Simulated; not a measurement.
Calculation for MnGe (zincblende type): DFT, PBE, PAW with the program's default frozen-core files, scalar-relativistic. This run: volume at 0.78 of the series' base cell.

The cell comes from a relaxation on PAW files under the same functional, begun from a prototype that needn't be the stable phase.

Command: `dft run input.yaml --threads 1 --pin off --max-ram 3072MiB --backend cpu --events-out ev --progress --plain --runs-dir out` It took 18 s on 1 thread of Arm Neoverse V1, with other jobs on the host, peak memory 0.4 GiB.

```yaml
crystal:
  lattice:
    - [0.0, 2.5921069658, 2.5921069658]
    - [2.5921069658, 0.0, 2.5921069658]
    - [2.5921069658, 2.5921069658, 0.0]
  atoms:
    - { symbol: Mn, position: [0.0, 0.0, 0.0], spin: 3.0 }
    - { symbol: Ge, position: [0.25, 0.25, 0.25] }
magnetization:
  spin_polarized: true
kpoints:
  mp_grid: { grid: [12, 12, 12] }
scf:
  occupations: { method: fermi_dirac, width: 0.05 }
hamiltonian:
  xc: pbe
  pseudopotentials: { kind: paw }
output:
  forces: true
  stress: true
  eigenvalues: true
  populations: true
```

Output:

```
Engine: dft
Pseudopotentials: kind: paw
Pseudopotential: Mn, paw, valence charge 15, recommended cutoff 420 eV (normal), Mn.paw
Pseudopotential: Ge, paw, valence charge 14, recommended cutoff 420 eV (normal), Ge.paw
Functional definition: PBE
  parameter kappa = 0.804
  parameter beta = 0.06672455060314922
  exchange = pbe_x(kappa = kappa, mu = beta*pi^2/3)
  correlation = pbe_c(beta = beta)
Crystal: 2 atoms, lattice volume = 34.833 Å³
Basis set: ecut = 420 eV, 701 PW (Γ), exchange–correlation on 50×50×50 points (8 copies of the dense FFT grid, shifted against one another)
Bands: 20, of which v1, the nominal top of the filled ones, is band 15 counted from 1 (14 counted from 0)
Symmetry: 24 space group operations
Space group: F-43m (ITA 216), of the structure as read, at distance tolerance 3.3e-5 Å
Magnetic group: BNS 216.74 (UNI 1576), of the structure as read, at distance tolerance 3.3e-5 Å
k-points: 72 of 1728 (time reversal used)
Non-local potential: Mn, projectors of the file, l = 0: 3, l = 1: 2, l = 2: 3, l = 3: 1
Non-local potential: Ge, projectors of the file, l = 0: 2, l = 1: 2, l = 2: 3, l = 3: 1
PAW form: soft (Blöchl's): semilocal exchange-correlation on the pseudo side does not see the compensation charge
PAW one-centre angular grid: Mn, 590 points (default); XC on 64 Gauss nodes
PAW one-centre angular grid: Ge, 590 points (default); XC on 64 Gauss nodes
Initial density: superposition of atomic densities (chi_scale 0.1, normalization cell)
Starting moments: Σ|m| = 3 μB on 1 of 2 sites
Initial wavefunctions: pseudopotential atomic-orbital guess
Functional: x = pbe(κ = 0.804, μ = 0.2195149727645171), c = pbe(β = 0.06672455060314922)
iter 1 solved again at ethr=2.41e-3 eV; its pass at ethr=3.10e-3 eV (dr2=6.98e-1 eV) is discarded
SCF iter   1: F=—  HF=-8191.263934 eV  |F-HF|=—  |Δ(HF+E_count)|=         —  Δρ=3.02e-2 (↑3.02e-2 ↓2.82e-2)  dr2=7.04e-1  dr2_m=6.02e-2  M=2.566 μB ∫|m|=2.946 μB  β_m=0.30  ethr=2.41e-3  ⟨swp⟩=1.0  Hψ=15773  notcnv=0
Mixer restart at iter 1: flushing history
preconditioner: auto → Kerker (q_TF=auto, 2.646 Å⁻¹)  [metal: Δε(μ)=0.033 eV  Ē_g=17.613 eV  σ=0.050 eV  W_gap=0.16  n_scr=14 (ndim 8)  ℏωp=28.8 eV  f_vac=0.000  D(μ)=1.43/eV (n_scr^D=14)]
spin=Collinear: Kerker preconditioning applied to the charge; magnetization (m = ρ↑ − ρ↓) channel mixes plain (no charge-response kernel on spin).
SCF iter   2: F=—  HF=-8191.113383 eV  |F-HF|=—  |Δ(HF+E_count)|=   1.51e-1  Δρ=1.92e-2 (↑1.51e-2 ↓1.92e-2)  dr2=2.26e-1  dr2_m=3.09e-2  M=2.620 μB ∫|m|=3.062 μB  β_m=0.36  ethr=2.41e-3  ⟨swp⟩=2.0  Hψ=3704  notcnv=0
SCF iter   3: F=—  HF=-8191.013605 eV  |F-HF|=—  |Δ(HF+E_count)|=         —  Δρ=1.78e-2 (↑1.75e-2 ↓1.78e-2)  dr2=3.90e-1  dr2_m=1.38e-2  M=2.539 μB ∫|m|=3.048 μB  β_m=0.36  ethr=7.79e-4  ⟨swp⟩=2.0  Hψ=4559  notcnv=0  defer=34
Mixer restart at iter 3: flushing history
SCF iter   4: F=—  HF=-8191.582051 eV  |F-HF|=—  |Δ(HF+E_count)|=   5.68e-1  Δρ=1.58e-2 (↑8.23e-3 ↓1.58e-2)  dr2=1.90e-1  dr2_m=1.61e-2  M=2.460 μB ∫|m|=2.981 μB  β_m=0.62  ethr=7.79e-4  ⟨swp⟩=2.1  Hψ=4165  notcnv=0  defer=35
SCF iter   5: F=—  HF=-8192.022376 eV  |F-HF|=—  |Δ(HF+E_count)|=   4.40e-1  Δρ=9.55e-3 (↑4.52e-3 ↓9.55e-3)  dr2=9.48e-2  dr2_m=3.91e-3  M=2.391 μB ∫|m|=2.925 μB  β_m=0.71  ethr=6.54e-4  ⟨swp⟩=2.0  Hψ=4606  notcnv=0  defer=45
SCF iter   6: F=—  HF=-8191.972637 eV  |F-HF|=—  |Δ(HF+E_count)|=   4.97e-2  Δρ=1.03e-2 (↑1.03e-2 ↓6.23e-3)  dr2=6.38e-2  dr2_m=2.47e-3  M=2.305 μB ∫|m|=2.820 μB  β_m=0.83  ethr=3.27e-4  ⟨swp⟩=3.0  Hψ=5789  notcnv=0  defer=46
SCF iter   7: F=—  HF=-8192.015725 eV  |F-HF|=—  |Δ(HF+E_count)|=   4.31e-2  Δρ=4.43e-3 (↑4.43e-3 ↓2.47e-3)  dr2=1.19e-2  dr2_m=4.39e-4  M=2.339 μB ∫|m|=2.858 μB  β_m=0.92  ethr=2.20e-4  ⟨swp⟩=2.1  Hψ=4698  notcnv=0  defer=50
SCF iter   8: F=—  HF=-8192.025489 eV  |F-HF|=—  |Δ(HF+E_count)|=   9.76e-3  Δρ=1.20e-3 (↑1.20e-3 ↓8.60e-4)  dr2=1.21e-3  dr2_m=2.44e-5  M=2.355 μB ∫|m|=2.876 μB  β_m=0.96  ethr=4.11e-5  ⟨swp⟩=2.1  Hψ=4279  notcnv=0  defer=50
SCF iter   9: F=—  HF=-8192.025951 eV  |F-HF|=—  |Δ(HF+E_count)|=   4.61e-4  Δρ=1.67e-4 (↑1.67e-4 ↓1.58e-4)  dr2=2.54e-5  dr2_m=4.06e-7  M=2.361 μB ∫|m|=2.883 μB  β_m=0.75  ethr=4.16e-6  ⟨swp⟩=3.0  Hψ=5587  notcnv=0  defer=50
SCF iter  10: F=—  HF=-8192.025920 eV  |F-HF|=—  |Δ(HF+E_count)|=   3.11e-5  Δρ=1.22e-4 (↑1.22e-4 ↓9.50e-5)  dr2=1.62e-5  dr2_m=1.23e-7  M=2.361 μB ∫|m|=2.884 μB  β_m=0.87  ethr=8.75e-8  ⟨swp⟩=2.0  Hψ=4400  notcnv=0  defer=50
SCF iter  11: F=—  HF=-8192.025932 eV  |F-HF|=—  |Δ(HF+E_count)|=   1.25e-5  Δρ=4.90e-5 (↑4.90e-5 ↓4.52e-5)  dr2=3.22e-6  dr2_m=4.42e-9  M=2.361 μB ∫|m|=2.883 μB  β_m=0.94  ethr=5.59e-8  ⟨swp⟩=2.0  Hψ=3499  notcnv=0  defer=50
SCF iter  12: F=—  HF=-8192.025933 eV  |F-HF|=—  |Δ(HF+E_count)|=   4.50e-7  Δρ=8.01e-6 (↑6.02e-6 ↓8.01e-6)  dr2=7.32e-8  dr2_m=4.29e-10  M=2.360 μB ∫|m|=2.883 μB  β_m=0.97  ethr=1.11e-8  ⟨swp⟩=2.0  Hψ=3586  notcnv=0  defer=50
SCF iter  13: F=-8192.025933 eV  HF=-8192.025933 eV  |F-HF|=5.20e-10  |Δ(HF+E_count)|=   2.94e-8  Δρ=1.81e-6 (↑1.23e-6 ↓1.81e-6)  dr2=2.50e-9  dr2_m=3.33e-10  M=2.360 μB ∫|m|=2.883 μB  ethr=2.52e-10  ⟨swp⟩=3.6  Hψ=9769  notcnv=0
SCF 1 converged in 13 iterations: F = -8192.025933 eV  dr2 = 2.50e-9
  greatest PAW one-centre occupation: 1.001 electrons in one spin orbital (limit 2), on the Mn atom at site 0 (counted from 0), in its partial waves of l = 1
the search or the solves at the SCF's close seem to have found levels that the self-consistency loop had missed (the run counts 1). By its estimate they hold under 1e-12 electrons; where the run keeps them, the occupations were computed again with them
SCF converged after 13 iterations
Magnetization: 2.3603 μB (15.6802 up, 13.3198 down)
Absolute magnetization: 2.8831 μB (∫|ρ↑−ρ↓|, with the PAW one-centre terms)
Spin contamination: 0.1329 ħ² per cell (⟨S²⟩ above its minimum at these occupations)
Per-site moments (μB) at R_I (Å): [(2.372511819827806, 0.925992573705128), (-0.11606604820179245, 0.925992573705128)]
Free energy (F): -8192.025933 eV
Harris-Foulkes:  -8192.025933 eV  (|F-HF|=5.20e-10)
Internal energy: -8192.016958 eV  (E = F + TS)
E sigma→0 (E₀):  -8192.021445 eV
Entropy (-TS):   -0.008975 eV (-4.487 meV/atom)
Fermi energy:    11.285840 eV
--- Per-component energies (eV) ---
  E_band       = -391.810265
  E_kinetic    = 422.233238
  E_local      = -4583.266598  (includes V_loc(G=0)·N_el)
  E_nonlocal   = 663.933633
  E_hartree    = 1965.648280
  E_xc         = -190.692006
  E_vxc        = -211.932993  (∫ρ·V_xc dr)
  E_paw        = -3321.414385  (= ΣΔE_a)
  E_vpaw       = -614.075353  (= ΣTr[D̂ρ^β])
  E_aug_tail   = 0.000154  (compensation charges beyond the density's cutoff)
  E_ewald      = -3148.459275
  E_smearing   = -0.008975  (= −TS)
  E_closure    = -0.000000  (closes the sum)
  Σ components = -8192.025933   (vs F -8192.025933, Δ=0.00e0)
--- Forces (eV/Å), atoms counted from 1 ---
  atom   1  Mn     0.00000000     0.00000000     0.00000000
  atom   2  Ge     0.00000000     0.00000000     0.00000000
  max |Σ_I F_I| component: 1.71e-16 eV/Å
--- Stress (GPa, compression-positive) ---
       20.384750       0.000000       0.000000
       -0.000000      20.384750      -0.000000
        0.000000      -0.000000      20.384750
  P = ⅓ Tr σ = 20.3848 GPa (203.848 kbar)
--- Band table (eV; the first three rows and the last of 144) ---
  k-point 0 ↑: bands = ["-68.9762", "-37.7701", "-37.7701", "-37.7701", "-12.5143", "-12.5143", "-12.5143", "-12.4818", "-12.4818", "0.5775", "8.2641", "8.2641", "8.2641", "9.3726", "9.3726", "17.7442", "17.7442", "17.7442", "18.5601", "19.9264"]
  k-point 1 ↑: bands = ["-68.9762", "-37.7708", "-37.7702", "-37.7702", "-12.5148", "-12.5142", "-12.5142", "-12.4815", "-12.4815", "0.6790", "8.1967", "8.2908", "8.2908", "9.3641", "9.3641", "16.4603", "17.4445", "17.4445", "18.9296", "20.2664"]
  k-point 2 ↑: bands = ["-68.9760", "-37.7726", "-37.7704", "-37.7704", "-12.5161", "-12.5138", "-12.5138", "-12.4807", "-12.4807", "0.9752", "8.0098", "8.3549", "8.3549", "9.3555", "9.3555", "14.6486", "16.8549", "16.8549", "19.0329", "20.8461"]
  k-point 71 ↓: bands = ["-66.2556", "-35.1143", "-35.1125", "-35.1094", "-12.5506", "-12.5471", "-12.5385", "-12.5168", "-12.5100", "3.5095", "8.1917", "8.9489", "10.1572", "10.8678", "11.7741", "12.5502", "12.7875", "13.9947", "20.5806", "21.9410"]
--- Löwdin populations: 2 sites ---
  site symbol       q [e]    m [muB]
     0     Mn     14.4882     2.7433
     1     Ge     14.4045    -0.3918
  spilling = 0.003702 (of n_electrons = 29.000000)
```

populations.tsv:

```
# site	symbol	l	j	q_up	q_dn
# orbitals = lowdin
# n_electrons = 29.000000
# spilling = 0.003702
0	Mn	0_3S	-	0.997569	0.997779
0	Mn	0_4S	-	0.292894	0.231612
0	Mn	1_3P	-	2.988505	2.990556
0	Mn	2_3D	-	4.336762	1.652492
1	Ge	0_4S	-	0.757980	0.764015
1	Ge	1_4P	-	1.249705	1.638130
1	Ge	2_3D	-	4.998642	4.996008
```

Next run (volume at 0.68 of the series' base cell), as changes to the input before:

```diff
   lattice:
-    - [0.0, 2.5921069658, 2.5921069658]
-    - [2.5921069658, 0.0, 2.5921069658]
-    - [2.5921069658, 2.5921069658, 0.0]
+    - [0.0, 2.4762302373, 2.4762302373]
+    - [2.4762302373, 0.0, 2.4762302373]
+    - [2.4762302373, 2.4762302373, 0.0]
   atoms:
```

Command: `dft run input.yaml --threads 1 --pin off --max-ram 3072MiB --backend cpu --events-out ev --progress --plain --runs-dir out` It took 14 s on 1 thread of Arm Neoverse V1 (shared host), peak memory 0.39 GiB.

Results part of the output:

```
SCF 1 converged in 13 iterations: F = -8191.161639 eV  dr2 = 1.49e-8
  greatest PAW one-centre occupation: 1.002 electrons in one spin orbital (limit 2), on the Mn atom at site 0 (counted from 0), in its partial waves of l = 1
the search or the solves at the SCF's close seem to have found levels that the self-consistency loop had missed (the run counts 1). By its estimate they hold under 1e-12 electrons; where the run keeps them, the occupations were computed again with them
SCF converged after 13 iterations
Magnetization: 2.0189 μB (15.5094 up, 13.4906 down)
Absolute magnetization: 2.4030 μB (∫|ρ↑−ρ↓|, with the PAW one-centre terms)
Spin contamination: 0.0831 ħ² per cell (⟨S²⟩ above its minimum at these occupations)
Per-site moments (μB) at R_I (Å): [(1.9659121286959167, 0.8845972950873995), (-0.07302846536989029, 0.8845972950873995)]
Free energy (F): -8191.161639 eV
Harris-Foulkes:  -8191.161639 eV  (|F-HF|=1.06e-8)
Internal energy: -8191.151614 eV  (E = F + TS)
E sigma→0 (E₀):  -8191.156627 eV
Entropy (-TS):   -0.010025 eV (-5.013 meV/atom)
Fermi energy:    13.457573 eV
--- Per-component energies (eV) ---
  E_band       = -331.704613
  E_kinetic    = 428.680727
  E_local      = -4352.406027  (includes V_loc(G=0)·N_el)
  E_nonlocal   = 664.469166
  E_hartree    = 1878.402008
  E_xc         = -193.112290
  E_vxc        = -215.173880  (∫ρ·V_xc dr)
  E_paw        = -3321.392133  (= ΣΔE_a)
  E_vpaw       = -614.086197  (= ΣTr[D̂ρ^β])
  E_aug_tail   = 0.000313  (compensation charges beyond the density's cutoff)
  E_ewald      = -3295.793378
  E_smearing   = -0.010025  (= −TS)
  E_closure    = 0.000000  (closes the sum)
  Σ components = -8191.161639   (vs F -8191.161639, Δ=0.00e0)
--- Forces (eV/Å), atoms counted from 1 ---
  atom   1  Mn     0.00000000    -0.00000000    -0.00000000
  atom   2  Ge     0.00000000     0.00000000    -0.00000000
  max |Σ_I F_I| component: 3.89e-16 eV/Å
--- Stress (GPa, compression-positive) ---
       44.306099      -0.000000       0.000000
        0.000000      44.306099      -0.000000
        0.000000      -0.000000      44.306099
  P = ⅓ Tr σ = 44.3061 GPa (443.061 kbar)
--- Band table (eV; the first three rows and the last of 144) ---
  k-point 0 ↑: bands = ["-66.5269", "-35.3546", "-35.3546", "-35.3546", "-10.4722", "-10.4722", "-10.4722", "-10.4353", "-10.4353", "2.0013", "10.2713", "10.2713", "10.2713", "11.6816", "11.6816", "21.1037", "21.1037", "21.1037", "21.9096", "23.0021"]
  k-point 1 ↑: bands = ["-66.5268", "-35.3559", "-35.3547", "-35.3547", "-10.4732", "-10.4723", "-10.4723", "-10.4346", "-10.4346", "2.1184", "10.1890", "10.3044", "10.3044", "11.6684", "11.6684", "19.6282", "20.7321", "20.7321", "22.2297", "23.4164"]
  k-point 2 ↑: bands = ["-66.5265", "-35.3594", "-35.3552", "-35.3552", "-10.4759", "-10.4724", "-10.4724", "-10.4330", "-10.4330", "2.4608", "9.9600", "10.3840", "10.3840", "11.6513", "11.6513", "17.6042", "20.0490", "20.0490", "22.3039", "24.0651"]
  k-point 71 ↓: bands = ["-64.2358", "-33.1302", "-33.1270", "-33.1209", "-10.5043", "-10.4950", "-10.4868", "-10.4552", "-10.4470", "5.5669", "9.8106", "11.0174", "12.0424", "12.8942", "13.7903", "14.6415", "14.9890", "16.3413", "23.6711", "25.0495"]
--- Löwdin populations: 2 sites ---
  site symbol       q [e]    m [muB]
     0     Mn     14.6201     2.3101
     1     Ge     14.2662    -0.2941
  spilling = 0.003923 (of n_electrons = 29.000000)
```

Next run (volume at 0.58 of the series' base cell), as changes to the input before:

```diff
   lattice:
-    - [0.0, 2.4762302373, 2.4762302373]
-    - [2.4762302373, 0.0, 2.4762302373]
-    - [2.4762302373, 2.4762302373, 0.0]
+    - [0.0, 2.3483566208, 2.3483566208]
+    - [2.3483566208, 0.0, 2.3483566208]
+    - [2.3483566208, 2.3483566208, 0.0]
   atoms:
```

Command: `dft run input.yaml --threads 1 --pin off --max-ram 3072MiB --backend cpu --events-out ev --progress --plain --runs-dir out` It took 15 s on 1 thread of Arm Neoverse V1 (shared host), peak memory 0.37 GiB.

Results part of the output:

```
SCF 1 converged in 13 iterations: F = -8189.374819 eV  dr2 = 7.40e-9
  greatest PAW one-centre occupation: 1.003 electrons in one spin orbital (limit 2), on the Mn atom at site 0 (counted from 0), in its partial waves of l = 1
the search or the solves at the SCF's close seem to have found levels that the self-consistency loop had missed (the run counts 1). By its estimate they hold under 1e-12 electrons; where the run keeps them, the occupations were computed again with them
SCF converged after 13 iterations
Magnetization: 1.3406 μB (15.1703 up, 13.8297 down)
Absolute magnetization: 1.6169 μB (∫|ρ↑−ρ↓|, with the PAW one-centre terms)
Spin contamination: 0.0404 ħ² per cell (⟨S²⟩ above its minimum at these occupations)
Per-site moments (μB) at R_I (Å): [(1.302295739383346, 0.8389163024377493), (-0.037884274908027836, 0.8389163024377493)]
Free energy (F): -8189.374819 eV
Harris-Foulkes:  -8189.374819 eV  (|F-HF|=5.81e-9)
Internal energy: -8189.360009 eV  (E = F + TS)
E sigma→0 (E₀):  -8189.367414 eV
Entropy (-TS):   -0.014810 eV (-7.405 meV/atom)
Fermi energy:    16.274770 eV
--- Per-component energies (eV) ---
  E_band       = -252.007000
  E_kinetic    = 438.006508
  E_local      = -4078.457989  (includes V_loc(G=0)·N_el)
  E_nonlocal   = 666.239569
  E_hartree    = 1778.386089
  E_xc         = -196.127872
  E_vxc        = -219.196351  (∫ρ·V_xc dr)
  E_paw        = -3322.149614  (= ΣΔE_a)
  E_vpaw       = -615.375985  (= ΣTr[D̂ρ^β])
  E_aug_tail   = 0.000484  (compensation charges beyond the density's cutoff)
  E_ewald      = -3475.257184
  E_smearing   = -0.014810  (= −TS)
  E_closure    = 0.000000  (closes the sum)
  Σ components = -8189.374819   (vs F -8189.374819, Δ=0.00e0)
--- Forces (eV/Å), atoms counted from 1 ---
  atom   1  Mn     0.00000000    -0.00000000    -0.00000000
  atom   2  Ge     0.00000000     0.00000000    -0.00000000
  max |Σ_I F_I| component: 4.90e-16 eV/Å
--- Stress (GPa, compression-positive) ---
       88.068613       0.000000      -0.000000
       -0.000000      88.068613      -0.000000
        0.000000      -0.000000      88.068613
  P = ⅓ Tr σ = 88.0686 GPa (880.686 kbar)
--- Band table (eV; the first three rows and the last of 144) ---
  k-point 0 ↑: bands = ["-63.1337", "-32.0214", "-32.0214", "-32.0214", "-7.8377", "-7.8377", "-7.8377", "-7.8062", "-7.8062", "3.9840", "13.0145", "13.0145", "13.0145", "14.9115", "14.9115", "25.5663", "25.5663", "25.5663", "26.2415", "27.2225"]
  k-point 1 ↑: bands = ["-63.1335", "-32.0241", "-32.0217", "-32.0217", "-7.8398", "-7.8392", "-7.8392", "-7.8039", "-7.8039", "4.1217", "12.9110", "13.0572", "13.0572", "14.8894", "14.8894", "23.8607", "25.1301", "25.1301", "26.5341", "27.7040"]
  k-point 2 ↑: bands = ["-63.1329", "-32.0313", "-32.0225", "-32.0225", "-7.8457", "-7.8418", "-7.8418", "-7.7994", "-7.7994", "4.5254", "12.6237", "13.1609", "13.1609", "14.8545", "14.8545", "21.5991", "24.3699", "24.3699", "26.5413", "28.3943"]
  k-point 71 ↓: bands = ["-61.5845", "-30.5434", "-30.5374", "-30.5248", "-7.8819", "-7.8588", "-7.8575", "-7.8022", "-7.7968", "8.3210", "11.9201", "13.7324", "14.4315", "15.7571", "16.4900", "17.4077", "17.9392", "19.4166", "27.7608", "29.1727"]
--- Löwdin populations: 2 sites ---
  site symbol       q [e]    m [muB]
     0     Mn     14.8180     1.5489
     1     Ge     14.0606    -0.2038
  spilling = 0.004183 (of n_electrons = 29.000000)
```

Next run (volume at 0.5 of the series' base cell), as changes to the input before:

```diff
   lattice:
-    - [0.0, 2.3483566208, 2.3483566208]
-    - [2.3483566208, 0.0, 2.3483566208]
-    - [2.3483566208, 2.3483566208, 0.0]
+    - [0.0, 2.2350027046, 2.2350027046]
+    - [2.2350027046, 0.0, 2.2350027046]
+    - [2.2350027046, 2.2350027046, 0.0]
   atoms:
   mp_grid: { grid: [12, 12, 12] }
+  band_path:
+    path:
+      - [0.0, 0.0, 0.0]
+      - [-0.5, -0.5, 0.0]
+      - [-0.375, -0.375, 0.25]
+      - [-0.375, 0.0, 0.375]
+      - [0.0, 0.0, 0.0]
+      - [0.0, 0.0, 0.5]
+      - [-0.5, -0.25, 0.25]
+      - [-0.5, -0.5, 0.0]
+    npoints: 8
 scf:
   populations: true
+  dos: { projected: true, de: 0.2, e_range: [-14, 8] }
+  write_density: true
+  write_potential: true
+  elf: true
+  volumetric_format: npy
```

Results part of the output:

```
SCF 1 converged in 14 iterations: F = -8186.728988 eV  dr2 = 1.59e-8
  greatest PAW one-centre occupation: 1.004 electrons in one spin orbital (limit 2), on the Mn atom at site 0 (counted from 0), in its partial waves of l = 1
NSCF: frozen V_eff on 57 k-points
SCF converged after 14 iterations
Magnetization: 1.0004 μB (15.0002 up, 13.9998 down)
Absolute magnetization: 1.1778 μB (∫|ρ↑−ρ↓|, with the PAW one-centre terms)
Spin contamination: 0.0182 ħ² per cell (⟨S²⟩ above its minimum at these occupations)
Per-site moments (μB) at R_I (Å): [(0.9394154179595657, 0.7984222618805924), (-0.015281380878870496, 0.7984222618805924)]
Free energy (F): -8186.728988 eV
Harris-Foulkes:  -8186.728988 eV  (|F-HF|=1.16e-8)
Internal energy: -8186.720199 eV  (E = F + TS)
E sigma→0 (E₀):  -8186.724593 eV
Entropy (-TS):   -0.008789 eV (-4.395 meV/atom)
Fermi energy:    19.359245 eV
--- Per-component energies (eV) ---
  E_band       = -167.724700
  E_kinetic    = 447.645401
  E_local      = -3815.421743  (includes V_loc(G=0)·N_el)
  E_nonlocal   = 669.993044
  E_hartree    = 1685.532161
  E_xc         = -199.194778
  E_vxc        = -223.260458  (∫ρ·V_xc dr)
  E_paw        = -3323.760772  (= ΣΔE_a)
  E_vpaw       = -617.738316  (= ΣTr[D̂ρ^β])
  E_aug_tail   = 0.000287  (compensation charges beyond the density's cutoff)
  E_ewald      = -3651.513799
  E_smearing   = -0.008789  (= −TS)
  E_closure    = 0.000000  (closes the sum)
  Σ components = -8186.728988   (vs F -8186.728988, Δ=0.00e0)
--- Forces (eV/Å), atoms counted from 1 ---
  atom   1  Mn     0.00000000    -0.00000000     0.00000000
  atom   2  Ge     0.00000000     0.00000000     0.00000000
  max |Σ_I F_I| component: 6.48e-16 eV/Å
--- Stress (GPa, compression-positive) ---
      157.889519      -0.000000      -0.000000
       -0.000000     157.889519      -0.000000
       -0.000000      -0.000000     157.889519
  P = ⅓ Tr σ = 157.8895 GPa (1578.895 kbar)
--- Band table (eV; the first three rows and the last of 144) ---
  k-point 0 ↑: bands = ["-59.7196", "-28.6785", "-28.6785", "-28.6785", "-5.0555", "-5.0555", "-5.0555", "-5.0506", "-5.0506", "6.1780", "15.8541", "15.8541", "15.8541", "18.1860", "18.1860", "30.1340", "30.1340", "30.1340", "30.7763", "31.8547"]
  k-point 1 ↑: bands = ["-59.7192", "-28.6835", "-28.6790", "-28.6790", "-5.0670", "-5.0670", "-5.0597", "-5.0386", "-5.0386", "6.3383", "15.7323", "15.9073", "15.9073", "18.1535", "18.1535", "28.2979", "29.7153", "29.7153", "31.0010", "32.3195"]
  k-point 2 ↑: bands = ["-59.7179", "-28.6969", "-28.6802", "-28.6802", "-5.0767", "-5.0767", "-5.0714", "-5.0273", "-5.0273", "6.8085", "15.3957", "16.0363", "16.0363", "18.0982", "18.0982", "25.8209", "28.9532", "28.9532", "30.8460", "32.9684"]
  k-point 71 ↓: bands = ["-58.5734", "-27.6260", "-27.6151", "-27.5906", "-5.1351", "-5.1107", "-5.0798", "-5.0134", "-5.0053", "11.3614", "14.2521", "16.6967", "17.0337", "19.0394", "19.5563", "20.6640", "21.2594", "22.9008", "32.1749", "33.6451"]
--- Löwdin populations: 2 sites ---
  site symbol       q [e]    m [muB]
     0     Mn     14.9997     1.1317
     1     Ge     13.8710    -0.1276
  spilling = 0.004458 (of n_electrons = 29.000000)
```

Antiferromagnetic order, which Cr and Mn prefer near zero pressure, wasn't tried. The magnetic state is the one reached from the start moments; other orders weren't searched.
